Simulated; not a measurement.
input.yaml

```yaml
crystal:
  lattice:
    - [1.7443222539, 0.0, 0.0]
    - [0.0, 1.7443222539, 0.0]
    - [0.0, 0.0, 1.7443222539]
  atoms:
    - { symbol: C, position: [0.0, 0.0, 0.0] }
hamiltonian:
  xc: lda
  pseudopotentials:
    kind: paw_fr
    paw:
      C: "pseudopotentials/C.paw"
basis:
  ecutwfc: 420
  fft_grid_basis: typed
kpoints:
  mp_grid: { grid: [18, 18, 18], shift: [0, 0, 0] }
magnetization:
  noncollinear: true
  spin_orbit: true
scf:
  occupations: { method: fermi_dirac, width: 0.1 }
output:
  write_density: true
  write_potential: true
  elf: true
  volumetric_format: npy
```

Output

```
Warning: the record states the generating functional pbe (its physics header spells it `PBE`), which answers neither for hamiltonian.xc's functional nor for the lda family's — results may be inconsistent (PPs are generated against a specific XC)
Engine: dft, x86_64-unknown-linux-gnu
Pseudopotentials: kind: paw_fr
Pseudopotential: C, paw_fr, valence charge 4, recommended cutoff 420 eV (normal) 
Functional definition: SPW92
  exchange = slater_x
  correlation = pw_c
non-collinear run that drives no moment, with spin-orbit: no starting moment large enough to seed its density (crystal.atoms[].spin), no starting occupations that ask for one, no magnetisation constraint and no magnetic field, so the semilocal B_xc is pinned to zero
Crystal: 1 atoms, lattice volume = 5.307 Å³
Basis set: ecut = 420 eV, 93 PW (Γ)
Bands: 12, of which v1, the nominal top of the filled ones, is band 4 counted from 1 (3 counted from 0)
Symmetry: 48 space group operations + 48 with time reversal
Magnetic group: BNS 221.93 (UNI 1595), of the structure as read, at distance tolerance 1.7e-5 Å
k-points: 220 of 5832
Projection manifold: j_resolved (fully-relativistic pseudo-atomic orbitals)
Non-local potential: C, projectors of the file, l = 0: 2, l = 1: 4, l = 2: 2
PAW form: soft (Blöchl's): semilocal exchange-correlation on the pseudo side does not see the compensation charge
PAW frozen core: C, regenerated for the run's functional, and the local potential with it (the file was generated under x = pbe(κ = 0.804, μ = 0.2195149727645171), c = pbe(β = 0.06672455060314922))
PAW one-centre angular grid: C, 110 points (default); XC on 64 Gauss nodes
Initial density: superposition of atomic densities (chi_scale 0.1, normalization cell)
Initial wavefunctions: pseudopotential atomic-orbital guess
Functional: x = slater, c = lda
SCF iter   1: F=—  HF=-240.365706 eV  |F-HF|=—  |Δ(HF+E_count)|=         —  Δρ=6.21e-2  dr2=1.16e-1  dr2_m=0.00e0 (ungated)  ethr=3.10e-3  |M|=0.00e0 ∫|m|=0.00e0 μB  |m|>n=0.0e0 m-floor=0.0e0 τ_xc=0.0e0  β_m=0.30  ⟨swp⟩=4.5  Hψ=7325  notcnv=0  defer=66
SCF iter   2: F=—  HF=-240.360166 eV  |F-HF|=—  |Δ(HF+E_count)|=   5.54e-3  Δρ=4.12e-2  dr2=4.89e-2  dr2_m=0.00e0 (ungated)  ethr=2.89e-3  |M|=0.00e0 ∫|m|=0.00e0 μB  |m|>n=0.0e0 m-floor=0.0e0 τ_xc=0.0e0  β_m=0.58  ⟨swp⟩=1.0  Hψ=2200  notcnv=0  defer=58
SCF iter   3: F=—  HF=-240.362033 eV  |F-HF|=—  |Δ(HF+E_count)|=   1.87e-3  Δρ=2.94e-3  dr2=1.33e-4  dr2_m=0.00e0 (ungated)  ethr=1.22e-3  |M|=0.00e0 ∫|m|=0.00e0 μB  |m|>n=0.0e0 m-floor=0.0e0 τ_xc=0.0e0  β_m=0.72  ⟨swp⟩=3.0  Hψ=1948  notcnv=0  defer=252
SCF iter   4: F=—  HF=-240.362143 eV  |F-HF|=—  |Δ(HF+E_count)|=   1.11e-4  Δρ=2.40e-4  dr2=1.40e-6  dr2_m=0.00e0 (ungated)  ethr=3.34e-6  |M|=0.00e0 ∫|m|=0.00e0 μB  |m|>n=0.0e0 m-floor=0.0e0 τ_xc=0.0e0  β_m=0.86  ⟨swp⟩=1.1  Hψ=1050  notcnv=0  defer=348
SCF iter   5: F=—  HF=-240.362143 eV  |F-HF|=—  |Δ(HF+E_count)|=   4.44e-7  Δρ=1.86e-5  dr2=3.96e-9  dr2_m=0.00e0 (ungated)  ethr=2.50e-9  |M|=0.00e0 ∫|m|=0.00e0 μB  |m|>n=0.0e0 m-floor=0.0e0 τ_xc=0.0e0  β_m=0.93  ⟨swp⟩=6.1  Hψ=5797  notcnv=0
SCF iter   6: F=-240.362143 eV  HF=-240.362143 eV  |F-HF|=1.07e-10  |Δ(HF+E_count)|=  1.78e-10  Δρ=3.46e-6  dr2=2.06e-10  dr2_m=0.00e0 (ungated)  ethr=9.90e-11  |M|=0.00e0 ∫|m|=0.00e0 μB  |m|>n=0.0e0 m-floor=0.0e0 τ_xc=0.0e0  ⟨swp⟩=1.0  Hψ=3215  notcnv=0
SCF 1 converged in 6 iterations: F = -240.362143 eV  dr2 = 2.06e-10
SCF converged after 6 iterations
Magnetization: |M| = 0.0000 μB,  M = (+0.0000, +0.0000, +0.0000) μB
Absolute magnetization: 0.0000 μB (∫|m|)
  site 0: m = (+0.0000, +0.0000, +0.0000) μB, |m| = 0.0000 μB  (R = 0.72 Å)
Free energy (F): -240.362143 eV
Harris-Foulkes:  -240.362143 eV  (|F-HF|=1.07e-10)
Internal energy: -240.349517 eV  (E = F + TS)
E sigma→0 (E₀):  -240.355830 eV
Entropy (-TS):   -0.012626 eV (-12.626 meV/atom)
Fermi energy:    15.512105 eV
--- Per-component energies (eV) ---
  E_band       = 25.269268
  E_kinetic    = 89.128847
  E_local      = -36.712065  (includes V_loc(G=0)·N_el)
  E_nonlocal   = 27.904618
  E_hartree    = 5.603707
  E_xc         = -48.016769
  E_vxc        = -59.735805  (∫ρ·V_xc dr)
  E_paw        = -90.942138  (= ΣΔE_a)
  E_vpaw       = -6.523797  (= ΣTr[D̂ρ^β])
  E_aug_tail   = 0.000009  (compensation charges beyond the density's cutoff)
  E_ewald      = -187.378577
  E_core_change = 0.062851  (= ΣΔE_core)
  E_smearing   = -0.012626  (= −TS)
  E_closure    = 0.000000  (closes the sum)
  Σ components = -240.362143   (vs F -240.362143, Δ=0.00e0)
--- Band table (eV; the first three rows and the last of 220) ---
  k-point 0: bands = ["-7.4592", "-7.4592", "24.8485", "24.8485", "24.8677", "24.8677", "24.8677", "24.8677", "41.3985", "41.3985", "41.3985", "41.3985"]
  k-point 1: bands = ["-7.3349", "-7.3349", "23.9366", "23.9366", "24.9402", "24.9402", "24.9530", "24.9530", "41.5386", "41.5386", "42.4098", "42.4098"]
  k-point 2: bands = ["-6.9621", "-6.9621", "21.6715", "21.6715", "25.1907", "25.1907", "25.2037", "25.2037", "41.9576", "41.9576", "44.8202", "44.8202"]
  k-point 219: bands = ["14.1823", "14.1823", "14.1959", "14.1959", "14.1959", "14.1959", "25.1348", "25.1348", "32.9629", "32.9629", "32.9629", "32.9629"]
```

The run behind this took 1.6 s on 2 threads of Intel Xeon 6975P-C (Granite Rapids). The host was shared with other jobs. The program was a development build.
